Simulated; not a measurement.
CsRe:

```
Cs Re
1.0
     0.00000    3.42230    3.42230
     3.42230    0.00000    3.42230
     3.42230    3.42230    0.00000
Cs Re
1 1
Direct
  0.25000 0.25000 0.25000
  0.50000 0.50000 0.50000
```

The cell was built by a generator and needn't be a form met in nature.

Base run:

- Program: an electronic-structure code
- Functional: LDA
- Potentials or basis: built-in PAW
- Cutoff: 420 eV
- Density cutoff: 1680 eV
- k mesh: 7 × 7 × 7
- Occupations: fermi-dirac, width 0.05 eV
- Spin: no spin polarisation

Its results: band gap on the k mesh none (metal or under the smearing width); pressure -4.6 GPa.

Problem. After a change of settings the same cell gave: band gap on the k mesh none (metal or under the smearing width); pressure -1.5 GPa. Which change was it?
A. functional from LDA to PBE
B. functional from LDA to PBEsol
C. functional from LDA to BLYP
D. functional from LDA to RPBE

Solution. A.

PBE binds less tightly than LDA, so the same cell stands under more pressure.

Caveats: the PAW data sets come from PBE, with cores solved anew for the run's functional, which leaves a small shift of forces and pressure (some runs).

Not every run made on this cell is shown here.

Time and hardware: 7 timed runs behind this (inputs of 2 atoms) took 5.3 to 10 s of wall time each (median 7.4 s), on 2 threads of Arm Neoverse V2. For example: PBEsol band structure, 5.3 s; BLYP band structure, 5.3 s; PBE band structure, 7.4 s; LDA band structure, 7.6 s. This isn't a like-for-like benchmark. The hosts were shared, so the times are rough. The program was a development build.
